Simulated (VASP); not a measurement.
# AlInAs2 (P-4m2) in VASP: a series of runs

Aim: see how the results for AlInAs2 move with the level of theory and the settings. Levels: PBE, r2SCAN. Tasks: single point, relaxation of cell and atoms.

Program: VASP 6.6.1. These are calculated values, not measurements. Logs are shortened: lines on timing, memory, paths and dates and some standing lists are left out, and cuts for length are marked.

### 1 Starting point

Symmetry: P-4m2, No. 115, tetragonal system. Conventional cell: a = 4.204 Å, b = 4.204 Å, c = 5.948 Å, α = 90.00°, β = 90.00°, γ = 90.00°. Around Al (site symmetry -4m2) lie 4 As at 2.50 Å. Around As (site symmetry 2mm) lie 2 Al at 2.50 Å and 2 In at 2.65 Å. In (site symmetry -4m2) is surrounded by 4 As at 2.65 Å.

The cell was built by a generator and needn't be a form met in nature.

### 2 Single point, PBE

The input, INCAR:

```
SYSTEM = AlInAs2
ALGO = Fast ; EDIFF = 1E-7
ENCUT = 520 ; GGA = PE
ISIF = 2 ; ISMEAR = -1
LASPH = .True. ; LCHARG = .False.
LREAL = .False. ; LWAVE = .False.
NBANDS = 21 ; NELM = 100
PREC = Accurate ; SIGMA = 0.02
```

The input, KPOINTS:

```
k-points
0
Gamma
  6 6 4
  0 0 0
```

The input, POSCAR:

```
AlInAs2
1.0
    4.2042102748      0.0000000000      0.0000000000
    0.0000000000      4.2042102748      0.0000000000
    0.0000000000      0.0000000000      5.9483547289
Al As In
1 2 1
Direct
    0.0000000000      0.0000000000      0.0000000000
    0.0000000000      0.5000000000      0.2280573809
    0.5000000000      0.0000000000      0.7719426191
    0.5000000000      0.5000000000      0.5000000000
```

Potentials or basis: VASP PAW PBE potentials, release 64 (Al, As, In_d).

The run is started by

```
> cat potpaw_PBE.64/Al/POTCAR potpaw_PBE.64/As/POTCAR potpaw_PBE.64/In_d/POTCAR > POTCAR
> mpirun -np 1 vasp_std > vasp.out
```

OUTCAR:

```text
SYSTEM = AlInAs2
   EDIFF = 1E-7
   ENCUT = 520
   GGA = PE
   ISIF = 2
   ISMEAR = -1
   LASPH = .True.
   LREAL = .False.
   NELM = 100
   PREC = Accurate

 ion  position               nearest neighbor table
   1  0.000  0.000  0.000-   2 2.50   3 2.50   2 2.50   3 2.50
   2  0.000  0.500  0.228-   1 2.50   1 2.50   4 2.65   4 2.65
   3  0.500  0.000  0.772-   1 2.50   1 2.50   4 2.65   4 2.65
   4  0.500  0.500  0.500-   2 2.65   3 2.65   3 2.65   2 2.65

  LATTYP: Found a simple tetragonal cell.
 ALAT       =     4.2042102748
 C/A-ratio  =     1.4148566176

  Lattice vectors:

 A1 = (   4.2042102748,   0.0000000000,   0.0000000000)
 A2 = (   0.0000000000,   4.2042102748,   0.0000000000)
 A3 = (   0.0000000000,   0.0000000000,   5.9483547289)

Analysis of symmetry for initial positions (statically):
=====================================================================
 Subroutine PRICEL returns:
 Original cell was already a primitive cell.

 Routine SETGRP: Setting up the symmetry group for a
 simple tetragonal supercell.

 Subroutine GETGRP returns: Found  8 space group operations
 (whereof  8 operations were pure point group operations)
 out of a pool of 16 trial point group operations.

The static configuration has the point symmetry D_2d.

Analysis of symmetry for dynamics (positions and initial velocities):
=====================================================================
 Subroutine PRICEL returns:
 Original cell was already a primitive cell.

 Routine SETGRP: Setting up the symmetry group for a
 simple tetragonal supercell.

 Subroutine GETGRP returns: Found  8 space group operations
 (whereof  8 operations were pure point group operations)
 out of a pool of 16 trial point group operations.

The dynamic configuration has the point symmetry D_2d.

 Subroutine INISYM returns: Found  8 space group operations
 (whereof  8 operations are pure point group operations),
 and found     1 'primitive' translations

----------------------------------------------------------------------------------------

                                     Primitive cell

  volume of cell :     105.1395

  direct lattice vectors                    reciprocal lattice vectors
     4.204210275  0.000000000  0.000000000     0.237856799  0.000000000  0.000000000
     0.000000000  4.204210275  0.000000000     0.000000000  0.237856799  0.000000000
     0.000000000  0.000000000  5.948354729     0.000000000  0.000000000  0.168113713

  length of vectors
[... 88 lines left out ...]
   EDIFFG = 0.1E-05   stopping-criterion for IOM
   NSW    =      0    number of steps for IOM
   IBRION =     -1    ionic relax: 0-MD 1-quasi-New 2-CG
   NFREE  =      0    steps in history (QN), initial steepest desc. (CG)
   ISIF   =      2    stress and relaxation
   ISYM   =      2    0-nonsym 1-usesym 2-fastsym
   POTIM  = 0.5000    time-step for ionic-motion
   TEBEG  =    0.0;   TEEND  =   0.0 temperature during run
   PSTRESS=    0.0 pullay stress
   NELECT =      26.0000    total number of electrons
   NUPDOWN=      -1.0000    fix difference up-down
   EMIN   =  10.00;   EMAX   =-10.00  energy-range for DOS
   EFERMI =   0.00;   METHOD = LEGACY
   ISMEAR =    -1;   SIGMA  =   0.02  broadening in eV -4-tet -1-fermi 0-gaus
   EFERMI_NEDOS =   21; number of points for ismear=-14 and -15
   IALGO  =     68    algorithm
   IMIX   =      4    mixing-type and parameters
     AMIX     =   0.40;   BMIX     =  1.00
     AMIX_MAG =   1.60;   BMIX_MAG =  1.00
  volume/ion in A,a.u.               =      26.28       177.38
  Fermi-wavevector in a.u.,A,eV,Ry     =   1.027568  1.941823 14.366346  1.055897
  Thomas-Fermi vector in A             =   2.161520
   LORBIT       =      0    0 simple, 1 ext, 2 COOP (PROOUT), +10 PAW based schemes
   GGA     = PE    functional components
   LHFCALC =     F    Hartree Fock is set to
   AEXX    =    0.0000 exact exchange contribution
   IVDW    =     0    specifies the selected vdW correction
   LEPSILON=     F    determine dielectric tensor
   LRPA    =     F    only Hartree local field effects (RPA)
 non-spin polarized calculation
 RMM-DIIS sequential band-by-band and
  energy-cutoff  :      520.00
  volume of cell :      105.14
 maximum number of plane-waves:      2856
 NGX is ok and might be reduce to    32
   NGX = 15   NGY = 15   NGZ = 23

 number of electron      26.0000005 magnetization

 Free energy of the ion-electron system (eV)
  ---------------------------------------------------
  ext. energy  EPLUGINS =         0.00000000
  ---------------------------------------------------
  free energy    TOTEN  =       -17.03624010 eV

  energy without entropy =      -17.03624005  energy(sigma->0) =      -17.03624008

 E-fermi :   4.1304     XC(G=0):  -8.8995

 val. band max:        3.8769709575   @ k =   0.0000   0.0000   0.0000
 cond. band min:       4.3692923346   @ k =   0.0000   0.0000   0.0000
 fundamental gap:      0.4923213771
 Fermi energy:         4.1304108073

 k-point     1 :       0.0000    0.0000    0.0000
  band No.  band energies     occupation
      1     -10.3862      2.00000
      2     -10.2599      2.00000
      3     -10.2599      2.00000
      4     -10.2005      2.00000
      5     -10.1875      2.00000
      6      -7.7696      2.00000
[... 565 lines left out ...]
     20      10.8125      0.00000
     21      11.2324      0.00000

 [... further k-points ...]

------------------------ aborting loop because EDIFF is reached ----------------------------------------

  FORCE on cell =-STRESS in cart. coord.  units (eV):
  Direction    XX          YY          ZZ          XY          YZ          ZX
  --------------------------------------------------------------------------------------
  -------------------------------------------------------------------------------------
  Total        0.0806324      0.0806324      0.0805141      0.0000000      0.0000000      0.0000000
  in kB        1.2287238      1.2287238      1.2269219      0.0000000      0.0000000      0.0000000
  external PRESSURE =       1.2281232 kB  Pullay stress =       0.0000000 kB

 VOLUME and BASIS-vectors are now :
 -----------------------------------------------------------------------------
  energy-cutoff  :      520.00
  volume of cell :      105.14
      direct lattice vectors                 reciprocal lattice vectors
     4.204210275  0.000000000  0.000000000     0.237856799  0.000000000  0.000000000
     0.000000000  4.204210275  0.000000000     0.000000000  0.237856799  0.000000000
     0.000000000  0.000000000  5.948354729     0.000000000  0.000000000  0.168113713

 POSITION                                       TOTAL-FORCE (eV/Angst)
 -----------------------------------------------------------------------------------
      0.00000      0.00000      0.00000         0.000000     -0.000000      0.000000
      0.00000      2.10211      1.35657         0.000000     -0.000000      0.003167
      2.10211      0.00000      4.59179        -0.000000     -0.000000     -0.003167
      2.10211      2.10211      2.97418         0.000000      0.000000      0.000000
 -----------------------------------------------------------------------------------
    total drift:                                0.000000      0.000000     -0.000000

  FREE ENERGIE OF THE ION-ELECTRON SYSTEM (eV)
  ---------------------------------------------------
  free  energy   TOTEN  =       -17.0362401020 eV

  energy  without entropy=      -17.0362400538  energy(sigma->0) =      -17.03624008
```

Wall time 37 s (1 thread of Intel Xeon 6975P-C (Granite Rapids), shared host); peak memory 0.24 GiB.

Results:

```yaml
Free_energy: -17.0362 eV
Pressure: 0.1 GPa
Largest_force: 0.003 eV/Å
Band_gap_on_the_k_mesh: 0.49 eV, direct
```

Forces in eV/Å, atoms in the order of the input:
```
Al   0.000  0.000  0.000
As   0.000  0.000  0.003
As   0.000  0.000 -0.003
In   0.000  0.000  0.000
```

Caveat: spin-orbit coupling is left out, which moves the levels of the heavy elements.

### 3 Relaxation of cell and atoms, PBE

This run uses another cell than the first one, of 22.96 Å³/atom, 0.873 times its volume.

The input, INCAR:

```
SYSTEM = AlInAs2
  ALGO = Normal
  EDIFF = 1E-6
  EDIFFG = -0.005
  ENCUT = 600
  GGA = PE
  IBRION = 2
  ISIF = 3
  ISMEAR = -1
  LASPH = .TRUE.
  LCHARG = .FALSE.
  LREAL = .FALSE.
  LWAVE = .FALSE.
  NELM = 100
  NSW = 80
  PREC = Accurate
  SIGMA = 0.02
```

The input, KPOINTS:

```
k-points
0
G
  6 6 4
  0 0 0
```

The input, POSCAR:

```
AlInAs2
1.0
    4.0193677189      0.0000000000      0.0000000000
    0.0000000000      4.0193677189      0.0000000000
    0.0000000000      0.0000000000      5.6842443403
Al As In
1 2 1
Direct
    0.0000000000      0.0000000000      0.0000000000
    0.0000000000      0.5000000000      0.2500000000
    0.5000000000      0.0000000000      0.7500000000
    0.5000000000      0.5000000000      0.5000000000
```

Potentials or basis: VASP PAW PBE potentials, release 64 (Al, As, In_d).

The run is started by

```
> cat potpaw_PBE.64/Al/POTCAR potpaw_PBE.64/As/POTCAR potpaw_PBE.64/In_d/POTCAR > POTCAR
> mpirun -np 1 vasp_std > vasp.out
```

Wall time 2.5 min (1 thread of Intel Xeon 6975P-C (Granite Rapids), shared host); peak memory 0.27 GiB.

Results (log left out):

| Quantity | Value |
| --- | --- |
| Free energy | -17.0352 eV |
| Relaxed volume | 26.34 Å³/atom |
| Relaxed cell | a = 4.205 Å, b = 4.205 Å, c = 5.956 Å, α = 90.00°, β = 90.00°, γ = 90.00° |
| Space group after relaxing (to 0.05 Å) | P-4m2 (No. 115) |
| Energy gained by relaxing | 165.2 meV/atom |
| Ionic steps | 8 |
| Pressure after relaxing | 0.0 GPa |
| Band gap on the k mesh | 0.48 eV, direct |

Forces on the atoms (eV/Å):
```
Al   0.000  0.000  0.000
As   0.000  0.000  0.002
As   0.000  0.000 -0.002
In   0.000  0.000  0.000
```

Step by step:
| step | energy change (eV) | largest force (eV/Å) | pressure (GPa) | volume (Å³) |
| --- | --- | --- | --- | --- |
| 1 | 0.0000 | 1.9622 | 12.03 | 91.83 |
| 2 | -0.4756 | 0.2191 | -4.50 | 116.69 |
| 3 | -0.6143 | 0.6362 | -0.82 | 107.33 |
| 4 | -0.6143 | 0.6547 | -0.64 | 107.00 |
| 5 | -0.6482 | 0.3566 | -0.17 | 105.84 |
| 6 | -0.6599 | 0.0404 | 0.40 | 104.66 |
| 7 | -0.6607 | 0.0204 | -0.15 | 105.65 |
| 8 | -0.6609 | 0.0024 | 0.00 | 105.35 |

Final structure:
```
CELL_PARAMETERS angstrom
4.20549 0.00000 0.00000
0.00000 4.20549 0.00000
0.00000 0.00000 5.95637
ATOMIC_POSITIONS crystal
Al 0.00000 0.00000 0.00000
As 0.00000 0.50000 0.22811
As 0.50000 0.00000 0.77189
In 0.50000 0.50000 0.50000
```

Levels at points of the mesh, in eV from the valence-band top:
| k point | band 10 | band 11 | band 12 | band 13 | band 14 | band 15 | band 16 | band 17 |
| --- | --- | --- | --- | --- | --- | --- | --- | --- |
| (0.00, 0.00, 0.00) | -2.26 | -0.29 | 0.00 | 0.00 | 0.48 | 1.76 | 2.08 | 4.01 |
| (0.50, 0.00, 0.00) | -2.88 | -2.60 | -1.34 | -0.67 | 2.50 | 3.19 | 4.89 | 4.93 |
| (0.50, 0.50, 0.00) | -2.34 | -2.15 | -2.15 | -1.98 | 1.49 | 1.52 | 1.52 | 2.71 |
| (0.00, 0.00, 0.50) | -1.72 | -1.72 | -1.03 | -1.03 | 2.08 | 2.48 | 2.95 | 3.41 |
| (0.50, 0.00, 0.50) | -1.31 | -0.98 | -0.84 | -0.56 | 1.11 | 1.47 | 4.18 | 4.51 |
| (0.50, 0.50, 0.50) | -3.04 | -2.83 | -2.71 | -2.71 | 4.31 | 4.31 | 4.31 | 4.97 |

Caveat: spin-orbit coupling is left out, which moves the levels of the heavy elements.

### 4 Single point, r2SCAN

This run uses another cell than the first one, of 25.49 Å³/atom, 0.970 times its volume.

The input, POSCAR:

```
AlInAs2
1.0
    4.1607941820      0.0000000000      0.0000000000
    0.0000000000      4.1607941820      0.0000000000
    0.0000000000      0.0000000000      5.8893366359
Al As In
1 2 1
Direct
    0.0000000000      0.0000000000      0.0000000000
    0.0000000000      0.5000000000      0.2285316919
    0.5000000000      0.0000000000      0.7714683081
    0.5000000000      0.5000000000      0.5000000000
```

The input, INCAR.step1:

```
PREC = Accurate ; ENCUT = 520
ISMEAR = -1 ; SIGMA = 0.02
LREAL = False ; LASPH = True
NELM = 100 ; NBANDS = 21
GGA = PE ; ALGO = Normal
EDIFF = 1E-4 ; LWAVE = True
LCHARG = False
```

The input, INCAR.step2:

```
PREC = Accurate ; ENCUT = 520
EDIFF = 1E-6 ; ISMEAR = -1
SIGMA = 0.02 ; LREAL = False
LASPH = True ; NELM = 100
ALGO = Normal ; ISIF = 2
LWAVE = False ; LCHARG = False
METAGGA = R2SCAN ; LMIXTAU = True
NBANDS = 21 ; ISTART = 1
```

The input, KPOINTS:

```
regular mesh
0
Gamma
  6 6 4
```

The run is started by

```
> cat potpaw_PBE.64/Al/POTCAR potpaw_PBE.64/As/POTCAR potpaw_PBE.64/In_d/POTCAR > POTCAR
> cp INCAR.step1 INCAR
> mpirun -np 1 vasp_std > vasp.out
> cp INCAR.step2 INCAR
> mpirun -np 1 vasp_std > vasp.out
```

Wall time 96 s (1 thread of Intel Xeon 6975P-C (Granite Rapids), shared host); peak memory 0.26 GiB.

The run converged. Its results:

- Free energy: -60.6940 eV
- Pressure: 0.0 GPa
- Largest force: 0.012 eV/Å
- Band gap on the k mesh: 1.20 eV, direct

Forces on the atoms (eV/Å):
```
Al   0.000  0.000  0.000
As   0.000  0.000 -0.012
As   0.000  0.000  0.012
In   0.000  0.000  0.000
```

Levels at points of the mesh, in eV from the valence-band top:
```
           k point  band 11  band 12  band 13  band 14  band 15  band 16
(0.00, 0.00, 0.00)    -0.29     0.00     0.00     1.20     2.03     2.43
(0.50, 0.00, 0.00)    -2.77    -1.43    -0.73     2.98     3.71     5.42
(0.50, 0.50, 0.00)    -2.31    -2.31    -2.13     1.78     1.78     1.82
(0.00, 0.00, 0.50)    -1.84    -1.11    -1.11     2.42     2.88     3.43
(0.50, 0.00, 0.50)    -1.05    -0.89    -0.61     1.61     2.00     4.59
(0.50, 0.50, 0.50)    -3.04    -2.90    -2.90     4.68     4.68     4.91
```

Caveat: the PAW data sets were made with another functional, which shifts forces and pressure a little; spin-orbit coupling is left out, which moves the levels of the heavy elements.

### 5 The runs side by side

| task | level | cell | cutoff (eV) | gap on the mesh (eV) | pressure (GPa) |
| --- | --- | --- | --- | --- | --- |
| single point | PBE | P-4m2, 26.28 Å³/atom | 520 | 0.49 | 0.1 |
| relaxation of cell and atoms | PBE | relaxed | 600 | 0.48 | 0.0 |
| single point | r2SCAN | P-4m2, 25.49 Å³/atom | 520 | 1.20 | 0.0 |

Alike in all rows: potentials or basis VASP PAW PBE potentials, release 64 (Al, As, In_d); no spin polarisation; k mesh 6 × 6 × 4; smearing fermi-dirac 0.02 eV.

Caveats: spin-orbit coupling is left out, which moves the levels of the heavy elements; the PAW data sets were made with another functional, which shifts forces and pressure a little (some runs).

Total energies depend on the potentials used, so only differences within one code and one set of settings carry meaning.
